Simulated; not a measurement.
Structure search: one Zr₆GeRu candidate

Level of theory: DFT PBE, scalar-relativistic, plane waves, PAW. Cutoff 420 eV, Gaussian smearing, Γ-centred meshes. Cell and atoms relax first on a coarse mesh, the cell is then made exact in the group found at 0.06 to 0.08 Å, and last on a converged mesh; the steps can't lower the symmetry of their start. No spin polarisation.

The guess for Zr₆GeRu was proposed by analogy with related compounds (P4/mmm, No. 123). Its size is a guess.

```
CELL_PARAMETERS angstrom
3.45000 0.00000 0.00000
0.00000 3.45000 0.00000
0.00000 0.00000 13.80000
ATOMIC_POSITIONS crystal
Zr 0.50000 0.50000 0.37500
Zr 0.50000 0.50000 0.62500
Zr 0.50000 0.50000 0.87500
Zr 0.00000 0.00000 0.75000
Zr 0.50000 0.50000 0.12500
Zr 0.00000 0.00000 0.25000
Ge 0.00000 0.00000 0.50000
Ru 0.00000 0.00000 0.00000
```

The zero of energy is the elements' standard structures at the same level; no fitted shifts are applied.

Question: Where does the relaxation end?

Answer: The symmetry stays P4/mmm (No. 123). The volume per atom stays near 20.5 Å³. The shortest distance goes from 2.99 Å (Zr–Ge, Zr–Ru and Zr–Zr) to 2.84 Å (Zr–Ge). Conventional cell: a = 3.417 Å, c = 14.049 Å. Zr on its first site has 4 Ge at 2.84 Å, 5 Zr at 2.98–3.09 Å and 4 Zr at 3.42 Å; Zr on its second site is surrounded by 4 Ru at 2.88 Å, 5 Zr at 3.14–3.16 Å and 4 Zr at 3.42 Å; around Zr on its third site lie 8 Zr at 3.09–3.16 Å, 4 Zr at 3.42 Å, 1 Ge at 3.43 Å and 1 Ru at 3.60 Å; Ge is surrounded by 8 Zr at 2.84 Å, 4 Ge at 3.42 Å and 2 Zr at 3.43 Å; Ru is surrounded by 8 Zr at 2.88 Å, 4 Ru at 3.42 Å and 2 Zr at 3.60 Å.

```
Zr Ge Ru
1.0
     3.41740    0.00000    0.00000
     0.00000    3.41740    0.00000
     0.00000    0.00000   14.04936
Zr Ge Ru
6 1 1
Direct
  0.50000 0.50000 0.39382
  0.50000 0.50000 0.60618
  0.50000 0.50000 0.88839
  0.00000 0.00000 0.74383
  0.50000 0.50000 0.11161
  0.00000 0.00000 0.25617
  0.00000 0.00000 0.50000
  0.00000 0.00000 0.00000
```

Question: How does it come out in energy, and is it a metal?

Answer:

| Property | Result |
| --- | --- |
| Energy over the elements | −0.30 eV/atom |
| Gap on the 10×10×4 mesh of the 8-atom cell | 0 eV (a metal) |

It lies below the elements, which doesn't yet make it stable against other compounds or structures.

The last run used Gaussian smearing of 0.10 eV. A later test with randomly moved atoms came back to the same energy, though modes that don't fit the test's cell weren't probed.

Wall times with 8 atoms in the input, where recorded: PBE single point, 52 s; PBE cell relaxation (2 runs), 64 s to 3.7 min each. They ran on one thread of Intel Xeon at 2.7 GHz. Launch command: `dft run input.yaml --threads 1 --pin off --max-ram 2560MiB --backend cpu --events-out ev --progress --plain --runs-dir out`. This isn't a like-for-like benchmark. The hosts were shared with other jobs. The program was a development build.
